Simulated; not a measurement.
Theory: DFT PBE, scalar-relativistic, plane waves, PAW. Settings: cutoff 420 eV, Γ-centred meshes spaced at most about 0.3 Å⁻¹ (2π included), Gaussian smearing. No spin polarisation in the final relaxations.

Temperature and zero-point effects are left out.

Compare these two cells of MgZn3O4, each relaxed at this level.

A.

```cif
data_structure
_symmetry_space_group_name_H-M 'Pm-3m'
_symmetry_Int_Tables_number 221
_cell_length_a 4.3133
_cell_length_b 4.3133
_cell_length_c 4.3133
_cell_angle_alpha 90.000
_cell_angle_beta 90.000
_cell_angle_gamma 90.000
_cell_volume 80.25
loop_
_atom_site_label
_atom_site_type_symbol
_atom_site_symmetry_multiplicity
_atom_site_Wyckoff_symbol
_atom_site_fract_x
_atom_site_fract_y
_atom_site_fract_z
_atom_site_occupancy
Mg1 Mg 1 a 0.00000 0.00000 0.00000 1
Zn1 Zn 3 c 0.50000 0.00000 0.50000 1
O1 O 3 d 0.00000 0.50000 0.00000 1
O2 O 1 b 0.50000 0.50000 0.50000 1
```

B.

```cif
data_structure
_symmetry_space_group_name_H-M 'P-4m2'
_symmetry_Int_Tables_number 115
_cell_length_a 3.2737
_cell_length_b 3.2737
_cell_length_c 9.1662
_cell_angle_alpha 90.000
_cell_angle_beta 90.000
_cell_angle_gamma 90.000
_cell_volume 98.24
loop_
_atom_site_label
_atom_site_type_symbol
_atom_site_symmetry_multiplicity
_atom_site_Wyckoff_symbol
_atom_site_fract_x
_atom_site_fract_y
_atom_site_fract_z
_atom_site_occupancy
Mg1 Mg 1 b 0.50000 0.50000 0.00000 1
Zn1 Zn 2 e 0.00000 0.00000 0.75113 1
Zn2 Zn 1 c 0.50000 0.50000 0.50000 1
O1 O 2 g 0.50000 0.00000 0.87742 1
O2 O 2 g 0.50000 0.00000 0.37457 1
```

Problem. Which would you expect to be lower, and how large is the difference?

Solution. B is lower, by 85 meV/atom. A has Mg and Zn ordered on rock salt sites, space group Pm-3m (No. 221), 10.0 Å³/atom and a gap of 1.04 eV on its mesh; B has Mg and Zn ordered on zinc blende sites, space group P-4m2 (No. 115), 12.3 Å³/atom and a gap of 1.18 eV. Counting O atoms around Mg and Zn (those within 1.25 times the shortest such distance or 1.15 times the sum of covalent radii), A has Mg 6, Zn 6 and B has Mg 4, Zn 4. The lower one is the more open, so pressure narrows the difference. Both come from invented guesses.

Kohn–Sham gaps at this level usually fall short of measured ones. With atoms moved at random, P-4m2 came back. Other cells relaxed within their symmetry can be saddle points.

Of two of the runs behind this (PBE cell relaxation; inputs of 8 atoms), the shorter needed 5 s of wall time and the longer 67 s, on one thread of Intel Xeon 6975P-C (Granite Rapids). Launch command: `dft run input.yaml --threads 1 --pin off --max-ram 2560MiB --backend cpu --events-out ev --progress --plain --runs-dir out`. The hosts were shared with other jobs. The program was a development build.
